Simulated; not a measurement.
Relaxed free-standing sheet of LuBrCl:

```
Lu Cl Br
1.0
     3.65776    0.00000    0.00000
    -1.82888    3.16772    0.00000
     0.00000    0.00000   32.00000
Lu Cl Br
1 1 1
Direct
  0.00000 0.00000 0.50201
  0.33333 0.66667 0.55475
  0.33333 0.66667 0.44323
```

The calculation used DFT PBE+D3(BJ), scalar-relativistic, plane waves, PAW. Cutoff 420 eV; k points 12×12×1 on the computed 3-atom cell (Γ-centred); Gaussian smearing, width 0.02 eV; collinear spin with starting moments 0.3 0.0 0.0 μB. The sheet is isolated along c (Coulomb cut-off).

For the sheet, the band gap on the sampled k points is 0.31 eV and the least direct gap is 1.01 eV. The ionisation potential from the Kohn-Sham band edge is 3.90 eV (top face), 3.76 eV (bottom face), the electron affinity from the Kohn-Sham band edge is 3.59 eV (top face), 3.45 eV (bottom face) and the nature of the gap is between opposite spins; within one spin it is 1.36 eV (up) and 3.78 eV (down) at most. The moment is 1.00 μB per cell and the bader charges (e) is Lu1 1.46, Cl2 -0.76, Br3 -0.70.

The state reached may not be the lowest one. Spin-orbit coupling is left out, which matters for the bands of heavy elements. The sheet is a generated trial structure of the 1H type, which may not exist. Gaps are read on the k points sampled, so a band crossing between them can be missed.

Cost: the PBE+D3(BJ) single point behind this (3 atoms in its input) took 40 s of wall time on 4 threads of Intel Xeon Platinum 8488C (Sapphire Rapids), with a peak memory of 1.2 GiB. Command: `dft run input.yaml --threads 4 --pin off --max-ram 10240MiB --backend cpu --events-out ev --progress --plain --runs-dir out`. The host was shared, and the program was a development build.
